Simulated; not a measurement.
input.yaml

```yaml
crystal:
  lattice:
    - [0.0, 3.4265222117, 3.4265222117]
    - [3.4265222117, 0.0, 3.4265222117]
    - [3.4265222117, 3.4265222117, 0.0]
  atoms:
    - { symbol: Mg, position: [0.125, 0.125, 0.125] }
    - { symbol: Mg, position: [0.875, 0.875, 0.875] }
hamiltonian:
  xc: revpbe
  pseudopotentials:
    kind: paw
    paw:
      Mg: "pseudopotentials/Mg.paw"
basis:
  ecutwfc: 420
  fft_grid_basis: typed
kpoints:
  mp_grid: { grid: [9, 9, 9], shift: [0, 0, 0] }
magnetization:
  spin_polarized: false
scf:
  occupations: { method: fermi_dirac, width: 0.1 }
  lower_state_search: "off"
output:
  stress: true
```

and its output:

```
Engine: dft, aarch64-unknown-linux-gnu
Pseudopotentials: kind: paw
Pseudopotential: Mg, paw, valence charge 10, recommended cutoff 420 eV (normal) 
Functional definition: revPBE
  parameter kappa = 1.245
  parameter beta = 0.06672455060314922
  exchange = pbe_x(kappa = kappa, mu = beta*pi^2/3)
  correlation = pbe_c(beta = beta)
Crystal: 2 atoms, lattice volume = 80.462 Å³
Basis set: ecut = 420 eV, 1591 PW (Γ)
Bands: 14, of which v1, the nominal top of the filled ones, is band 10 counted from 1 (9 counted from 0)
Symmetry: 48 space group operations
Space group: Fd-3m (ITA 227), of the structure as read, at distance tolerance 4.3e-5 Å
k-points: 35 of 729
Non-local potential: Mg, projectors of the file, l = 0: 3, l = 1: 2, l = 2: 1
PAW form: soft (Blöchl's): semilocal exchange-correlation on the pseudo side does not see the compensation charge
PAW frozen core: Mg, regenerated for the run's functional, and the local potential with it (the file was generated under x = pbe(κ = 0.804, μ = 0.2195149727645171), c = pbe(β = 0.06672455060314922))
PAW one-centre angular grid: Mg, 110 points (default); XC on 64 Gauss nodes
Initial density: superposition of atomic densities (neutral atoms: chi_scale 0, normalization atom), corrected by the library's trained network
Initial wavefunctions: pseudopotential atomic-orbital guess
Functional: x = revpbe(κ = 1.245, μ = 0.2195149727645171), c = pbe(β = 0.06672455060314922)
SCF iter   1: F=—  HF=-3850.182584 eV  |F-HF|=—  |Δ(HF+E_count)|=         —  Δρ=1.96e-3  dr2=3.14e-3  ethr=1.77e-3  ⟨swp⟩=5.6  Hψ=2608  notcnv=0
SCF iter   2: F=—  HF=-3850.181800 eV  |F-HF|=—  |Δ(HF+E_count)|=   7.84e-4  Δρ=9.52e-4  dr2=1.38e-3  ethr=1.57e-5  ⟨swp⟩=2.5  Hψ=1129  notcnv=0
SCF iter   3: F=—  HF=-3850.181960 eV  |F-HF|=—  |Δ(HF+E_count)|=   1.60e-4  Δρ=4.32e-4  dr2=4.52e-4  ethr=6.89e-6  ⟨swp⟩=1.9  Hψ=524  notcnv=0
SCF iter   4: F=—  HF=-3850.181852 eV  |F-HF|=—  |Δ(HF+E_count)|=   1.08e-4  Δρ=1.34e-4  dr2=1.20e-5  ethr=2.26e-6  ⟨swp⟩=2.0  Hψ=556  notcnv=0
SCF iter   5: F=—  HF=-3850.181911 eV  |F-HF|=—  |Δ(HF+E_count)|=   5.92e-5  Δρ=3.76e-5  dr2=2.89e-6  ethr=6.02e-8  ⟨swp⟩=2.0  Hψ=574  notcnv=0
SCF iter   6: F=-3850.181915 eV  HF=-3850.181914 eV  |F-HF|=1.03e-7  |Δ(HF+E_count)|=   3.51e-6  Δρ=6.30e-6  dr2=3.90e-8  ethr=5.00e-10  ⟨swp⟩=3.1  Hψ=1626  notcnv=0
SCF 1 converged in 6 iterations: F = -3850.181915 eV  dr2 = 3.90e-8
SCF converged after 6 iterations
Free energy (F): -3850.181915 eV
Harris-Foulkes:  -3850.181914 eV  (|F-HF|=1.03e-7)
Internal energy: -3850.141502 eV  (E = F + TS)
E sigma→0 (E₀):  -3850.161708 eV
Entropy (-TS):   -0.040413 eV (-20.206 meV/atom)
Fermi energy:    1.897926 eV
--- Per-component energies (eV) ---
  E_band       = -793.950451
  E_kinetic    = 146.429523
  E_local      = -3820.775940  (includes V_loc(G=0)·N_el)
  E_nonlocal   = 192.838849
  E_hartree    = 1407.147149
  E_xc         = -54.280539
  E_vxc        = -69.698421  (∫ρ·V_xc dr)
  E_paw        = -589.587563  (= ΣΔE_a)
  E_vpaw       = -57.031836  (= ΣTr[D̂ρ^β])
  E_aug_tail   = -0.000008  (compensation charges beyond the density's cutoff)
  E_ewald      = -1131.876248
  E_core_change = -0.036727  (= ΣΔE_core)
  E_smearing   = -0.040413  (= −TS)
  E_closure    = 0.000000  (closes the sum)
  Σ components = -3850.181915   (vs F -3850.181915, Δ=0.00e0)
--- Stress (GPa, compression-positive) ---
        0.450692      -0.000000       0.000000
        0.000000       0.450692      -0.000000
        0.000000      -0.000000       0.450692
  P = ⅓ Tr σ = 0.4507 GPa (4.507 kbar)
```

The revPBE equation of state behind this (2 atoms in its input) needed 0.92 s on 2 threads (processor not recorded). The program was a development build.
